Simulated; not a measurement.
input.yaml

```yaml
crystal:
  lattice:
    - [4.2920416892, 0.0, 0.0]
    - [-2.1460208446, 3.717017137, 0.0]
    - [0.0, 0.0, 2.6310215555]
  atoms:
    - { symbol: Os, position: [0.0, 0.0, 0.0] }
    - { symbol: Os, position: [0.3333333333, 0.6666666667, 0.5] }
    - { symbol: Os, position: [0.6666666667, 0.3333333333, 0.5] }
hamiltonian:
  xc: r2scan
  pseudopotentials:
    kind: paw
    paw:
      Os: "pseudopotentials/Os.paw"
basis:
  ecutwfc: 500
  fft_grid_basis: typed
kpoints:
  mp_grid: { grid: [9, 9, 12], shift: [0, 0, 0] }
magnetization:
  spin_polarized: false
scf:
  occupations: { method: fermi_dirac, width: 0.1 }
relax:
  max_steps: 60
  f_tol: 0.01
  cell: {}
```

Terminal output

```
Engine: dft, x86_64-unknown-linux-gnu
Pseudopotentials: kind: paw
Pseudopotential: Os, paw, valence charge 16, recommended cutoff 500 eV (meta_gga) 
Functional definition: r2SCAN
  parameter k0 = 0.174
  parameter k1 = 0.065
  parameter a1 = 4.9479
  exchange = r2scan_x(k0 = k0, k1 = k1, a1 = a1)
  correlation = r2scan_c
Crystal: 3 atoms, lattice volume = 41.974 Å³
Basis set: ecut = 500 eV, 1071 PW (Γ), exchange–correlation on 128×128×80 points (64 copies of the dense FFT grid, shifted against one another)
Bands: 29, of which v1, the nominal top of the filled ones, is band 24 counted from 1 (23 counted from 0)
Symmetry: 24 space group operations
Space group: P6/mmm (ITA 191), of the structure as read, at distance tolerance 3.5e-5 Å
k-points: 84 of 972
Non-local potential: Os, projectors of the file, l = 0: 3, l = 1: 2, l = 2: 2, l = 3: 1
PAW form: soft (Blöchl's): semilocal exchange-correlation on the pseudo side does not see the compensation charge
PAW frozen core: Os, regenerated for the run's functional (the file was generated under x = pbe(κ = 0.804, μ = 0.2195149727645171), c = pbe(β = 0.06672455060314922))
PAW one-centre angular grid: Os, 590 points (default); XC on 160 Gauss nodes
Initial density: superposition of atomic densities (neutral atoms: chi_scale 0, normalization atom), corrected by the library's trained network
Initial wavefunctions: pseudopotential atomic-orbital guess
Functional: x = r2scan, c = r2scan; τ floored in thin density (d = 2e-4 eV/Å³)
SCF iter   1: F=—  HF=-34191.654998 eV  |F-HF|=—  |Δ(HF+E_count)|=         —  Δρ=1.28e-2  dr2=2.40e-2  dr2_τ=7.15e-2  ethr=1.77e-3  ⟨swp⟩=5.3  Hψ=8726  notcnv=0
SCF iter   2: F=—  HF=-34191.729797 eV  |F-HF|=—  |Δ(HF+E_count)|=   7.48e-2  Δρ=7.55e-3  dr2=8.55e-3  dr2_τ=8.52e-4  ethr=5.00e-5  ⟨swp⟩=2.0  Hψ=4139  notcnv=0
SCF iter   3: F=—  HF=-34191.736427 eV  |F-HF|=—  |Δ(HF+E_count)|=   6.63e-3  Δρ=1.85e-3  dr2=2.89e-3  dr2_τ=3.65e-4  ethr=1.78e-5  ⟨swp⟩=2.0  Hψ=3531  notcnv=0
SCF iter   4: F=—  HF=-34191.736800 eV  |F-HF|=—  |Δ(HF+E_count)|=   3.73e-4  Δρ=2.33e-3  dr2=5.29e-3  dr2_τ=5.38e-4  ethr=6.02e-6  ⟨swp⟩=2.0  Hψ=3418  notcnv=0
SCF iter   5: F=—  HF=-34191.736310 eV  |F-HF|=—  |Δ(HF+E_count)|=   4.90e-4  Δρ=6.65e-4  dr2=3.71e-4  dr2_τ=2.69e-6  ethr=6.02e-6  ⟨swp⟩=1.4  Hψ=2495  notcnv=0
SCF iter   6: F=—  HF=-34191.736338 eV  |F-HF|=—  |Δ(HF+E_count)|=   2.82e-5  Δρ=1.24e-4  dr2=1.11e-5  dr2_τ=3.89e-7  ethr=7.74e-7  ⟨swp⟩=2.0  Hψ=3186  notcnv=0
SCF iter   7: F=—  HF=-34191.736338 eV  |F-HF|=—  |Δ(HF+E_count)|=   4.35e-7  Δρ=1.22e-5  dr2=7.56e-8  dr2_τ=4.78e-9  ethr=2.08e-10  ⟨swp⟩=3.7  Hψ=10453  notcnv=0
...
SCF iter   2: F=—  HF=-34191.816548 eV  |F-HF|=—  |Δ(HF+E_count)|=   1.31e-4  Δρ=1.82e-4  dr2=1.18e-6  dr2_τ=5.74e-6  ethr=3.84e-9  ⟨swp⟩=2.0  Hψ=3446  notcnv=0
SCF iter   3: F=—  HF=-34191.816594 eV  |F-HF|=—  |Δ(HF+E_count)|=   4.57e-5  Δρ=1.33e-4  dr2=1.32e-5  dr2_τ=2.25e-6  ethr=2.45e-9  ⟨swp⟩=2.0  Hψ=3990  notcnv=0  recentre
SCF iter   4: F=—  HF=-34191.816601 eV  |F-HF|=—  |Δ(HF+E_count)|=   6.38e-6  Δρ=1.45e-5  dr2=1.68e-8  dr2_τ=2.93e-8  ethr=2.45e-9  ⟨swp⟩=2.0  Hψ=3483  notcnv=0
SCF iter   5: F=—  HF=-34191.816601 eV  |F-HF|=—  |Δ(HF+E_count)|=   2.71e-7  Δρ=3.72e-6  dr2=1.82e-9  dr2_τ=1.31e-9  ethr=3.49e-11  ⟨swp⟩=2.0  Hψ=3602  notcnv=0
SCF iter   6: F=—  HF=-34191.816601 eV  |F-HF|=—  |Δ(HF+E_count)|=   8.67e-9  Δρ=6.50e-7  dr2=7.09e-11  dr2_τ=2.26e-11  ethr=3.79e-12  ⟨swp⟩=2.0  Hψ=3992  notcnv=0
SCF iter   7: F=-34191.816601 eV  HF=-34191.816601 eV  |F-HF|=7.28e-12  |Δ(HF+E_count)|=  1.82e-10  Δρ=1.23e-7  dr2=3.13e-12  dr2_τ=4.03e-13  ethr=1.00e-12  ⟨swp⟩=5.9  Hψ=10345  notcnv=0
SCF 6 converged in 7 iterations: F = -34191.816601 eV  dr2 = 3.13e-12
relax step   6: F+E_penalty+E_count = -34191.81660088 eV  Δ(F+E_penalty+E_count) = -9.990e-4 eV  max|allowed force component| = 7.710e-17 eV/Å  Δτ_max = 0.0000 Å  P = +0.014 GPa  Ω = 43.224 Å³  stress off target by 2.02e-2 GPa  SCF on the basis re-selected at this cell (its energy is not comparable with the rows above)  (7 SCF iters)
basis re-selected at this cell: Δ(F+E_penalty+E_count) = -9.990e-4 eV, ΔP = +0.015 GPa vs the last step (what re-selecting the basis moved, of the pressure what is left beyond the Pulay correction that the steps carried, after the strain that the cell walked since its last selection, with what the two solves' SCF thresholds leave and, on support functions, any second-order correction that the steps lacked; it is no measure of the basis error at this ecutwfc). This SCF's stress stands 2.02e-2 GPa from its target on what of the cell is left free (relax.cell.stress_tol is 5.00e-2 GPa) and its largest allowed force component is 7.71e-17 eV/Å (relax.f_tol is 1.00e-2 eV/Å): within both
SCF converged after 7 iterations
Free energy (F): -34191.816601 eV
Harris-Foulkes:  -34191.816601 eV  (|F-HF|=7.28e-12)
Internal energy: -34191.735588 eV  (E = F + TS)
E sigma→0 (E₀):  -34191.776094 eV
Entropy (-TS):   -0.081013 eV (-27.004 meV/atom)
Fermi energy:    25.151666 eV
--- Per-component energies (eV) ---
  E_band       = -282.934267
  E_kinetic    = 1689.090661
  E_local      = -2470.170801  (includes V_loc(G=0)·N_el)
  E_nonlocal   = -3.725789
  E_hartree    = 1019.314834
  E_xc         = -758.205280
  E_vxc        = -941.552724  (∫ρ·V_xc dr)
  E_paw        = -27117.280523  (= ΣΔE_a)
  E_vpaw       = -650.250985  (= ΣTr[D̂ρ^β])
  E_aug_tail   = -0.000426  (compensation charges beyond the density's cutoff)
  E_vtau       = 55.046153  (kinetic-family band-sum trace: ∫τ·v_τ [+ j·A + Jᵃ·Aᵃ] dr)
  E_ewald      = -6549.603225
  E_core_change = -1.155038  (= ΣΔE_core)
  E_smearing   = -0.081013  (= −TS)
  E_closure    = -0.000000  (closes the sum)
  Σ components = -34191.816601   (vs F -34191.816601, Δ=0.00e0)
--- Forces (eV/Å), atoms counted from 1 ---
  atom   1  Os     0.00000000    -0.00000000     0.00000000
  atom   2  Os    -0.00000000     0.00000000    -0.00000000
  atom   3  Os     0.00000000    -0.00000000     0.00000000
  max |Σ_I F_I| component: 8.10e-18 eV/Å
--- Stress (GPa, compression-positive) ---
        0.011572      -0.000000       0.000000
       -0.000000       0.011572       0.000000
        0.000000       0.000000       0.020176
  P = ⅓ Tr σ = 0.0144 GPa (0.144 kbar)
--- Relaxed structure (5 steps of the walk, 5 accepted, 1 SCFs on fresh bases) ---
  F+E_penalty+E_count = -34191.81660088 eV   max|allowed force component| = 7.710e-17 eV/Å   (the final SCF, on the basis selected at the relaxed cell)
  cell:  # Å, volume = 43.2236 Å³
    - [4.295924320720103, 1.920793417623845e-33, -5.153499269471264e-34]
    - [-2.1479621603600516, 3.7203795944790174, -9.78249700271666e-34]
    - [-3.159095052188738e-34, -8.748263221445736e-34, 2.704437483933867]
  atoms:
    - { symbol: Os, position: [-2.4560235732659127e-34, -2.7058347549639305e-34, 0.0] }
    - { symbol: Os, position: [0.3333333333333332, 0.6666666666666664, 0.49999999999999994] }
    - { symbol: Os, position: [0.6666666666666665, 0.3333333333333332, 0.49999999999999994] }
```

Command:

```sh
dft run input.yaml --threads 1 --pin off --max-ram 3584MiB --backend cpu --events-out ev --progress --plain --runs-dir out
```

On 1 thread of Intel(R) Xeon(R) Platinum 8259CL CPU @ 2.50GHz (Skylake/Cascade Lake) (shared host) this took about 100 s of wall time and 100 s of CPU time.
